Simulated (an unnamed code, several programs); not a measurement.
BaCaSe2, ordered on the rocksalt lattice (R-3m) with 4 atoms a cell, relaxed with r2SCAN in the unnamed code (plane waves, PAW): the symmetry is R-3m (No. 166, trigonal); a = 4.442 Å, c = 21.889 Å in the conventional setting, 31.16 Å³ an atom. Ca is surrounded by 6 Se at 3.04 Å; Ba is surrounded by 6 Se at 3.26 Å; Se is surrounded by 3 Ca at 3.04 Å and 3 Ba at 3.26 Å. The cell was then scaled with its shape and fractional coordinates held, which makes it stiffer than a relaxed compression. The structure was generated, not taken from experiment, and needn't be the ground state; spin polarisation is off.

```tsv
V (Å³/atom)	E (meV/atom)
29.294	17.43
31.163	0.00
32.098	3.70
33.033	14.08
```

**Question.** Pass a cubic E = c₀ + c₁u + c₂u² + c₃u³, with u = V − 31.397 Å³, through these points.

**Answer.** c₀ = 0.23, c₁ = +2.026, c₂ = 4.336, c₃ = -0.2452 (meV and Å³).

**Question.** Where is the minimum, and what bulk modulus follows?

**Answer.** dE/du = 0 at u = -0.229, so V₀ = 31.17 Å³. B = V₀ d²E/dV² = 31.17 × (2c₂ + 6c₃u) = 31.17 × 9.009 = 281 meV/Å³, and 1 meV/Å³ is 0.16022 GPa: 45 GPa. A third-order Birch-Murnaghan fit to all five points gives 31.16 Å³ and 45 GPa.

**Question.** Predict the energy and the pressure at the withheld volume, 30.228 Å³.

**Answer.** With u = -1.169: E ≈ 4.18 meV and P = −dE/dV ≈ +1.46 GPa. The run gives 4.13 meV and, from its stress, +1.45 GPa.

Timing: 5 of the runs behind this (r2SCAN single point; inputs of 4 atoms) needed 11 to 12 s of wall time each (median 12 s), on 2 threads of Arm Neoverse V1. Launch command: `dft run input.yaml --threads 2 --pin off --max-ram 2764MiB --backend cpu --events-out ev --progress --plain --runs-dir out`. The hosts were shared, so the times are rough. The unnamed code was a development build.
